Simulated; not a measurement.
**Structure search for MgSi4N**

Method: DFT PBE, scalar-relativistic, plane waves, PAW. All cells share a 420 eV cutoff and Γ-centred k meshes spaced at most about 0.3 Å⁻¹ (about 0.25 or finer for metals, 2π included). Cells run with spin keep no moment; the others have no spin polarisation.

The zero of energy is the elements' standard structures at the same level (N₂ as a molecule); no fitted shifts are applied.

These are static total energies at zero pressure. Larger cells and other orderings weren't all tried, so the list isn't exhaustive.

Invented guesses were relaxed alike, and ends that match in structure were merged. ΔE counts from the first row. Coordination counts Mg or Si atoms around N (for each partner element, those within 1.25 times its shortest distance or 1.15 times the sum of covalent radii, where it is the nearest in units of that sum or under 1.3; the shortest distance is added where it is long for a bond). The ends were matched against large subsets of the Crystallography Open Database and the Materials Project, so a missing match doesn't prove that a structure is unreported.

| # | reached from | type and space group | atoms | Å³/atom | coordination | ΔE (meV/atom) | gap on mesh (eV) | in databases |
| --- | --- | --- | --- | --- | --- | --- | --- | --- |
| 1 | HfTiB4 type (P6/mmm) | P6/mmm (No. 191) | 6 | 14.5 | N 2 from 2.8 Å | 0 | 0.00 | no match |
| 2 | random cell | P6/mmm (No. 191) | 6 | 26.3 | N 2 | 24 | 0.00 | no match |
| 3 | random cell | P-43m (No. 215) | 6 | 19.6 | N 4 | 115 | 0.00 | no match |
| 4 | ZrNi4Sn type (F-43m) | F-43m (No. 216) | 6 | 14.6 | N 4 from 3.1 Å | 188 | 0.00 | no match |
| 5 | TmAlNi4 type (Cmmm) | Cmmm (No. 65) | 6 | 16.6 | N 4 from 2.5 Å | 318 | 0.00 | no match |

The lowest: Space group P6/mmm (No. 191), hexagonal, a = 4.248 Å, c = 5.582 Å. Mg is surrounded by 2 N at 2.79 Å and 12 Si at 2.93 Å; Si has 4 Si at 2.36–2.45 Å, 3 N at 2.72 Å and 3 Mg at 2.93 Å; N is surrounded by 12 Si at 2.72 Å and 2 Mg at 2.79 Å. Its energy over the elements is +0.73 eV/atom. The separate elements lie lower, so it is unstable against them. An observed structure of this formula, if there is one, may be missing.

```
Mg Si N
1.0
     4.24790    0.00000    0.00000
    -2.12395    3.67879    0.00000
     0.00000    0.00000    5.58207
Mg Si N
1 4 1
Direct
  0.00000 0.00000 0.50000
  0.33333 0.66667 0.78872
  0.33333 0.66667 0.21128
  0.66667 0.33333 0.78872
  0.66667 0.33333 0.21128
  0.00000 0.00000 0.00000
```

The second: Space group P6/mmm (No. 191), hexagonal, a = 4.639 Å, c = 8.474 Å. Mg is surrounded by 8 Si at 2.60–2.68 Å; Si on a site of symmetry 6mm is surrounded by 1 N at 1.64 Å and 1 Mg at 2.60 Å; around Si on a site of symmetry -6m2 lie 3 Si at 2.68 Å and 3 Mg at 2.68 Å; N is surrounded by 2 Si at 1.64 Å. The shortest distance is 2.36 Å (Si–Si) in the first and 1.64 Å (Si–N) in the second. The first holds Si–Si nets (shortest 2.36 Å); in the second the shortest Si–Si distance is 2.68 Å, near bonding range too. Cells relaxed within their symmetry can be saddle points. Some types were kept out of the candidates beforehand, so the set may lack a known form.
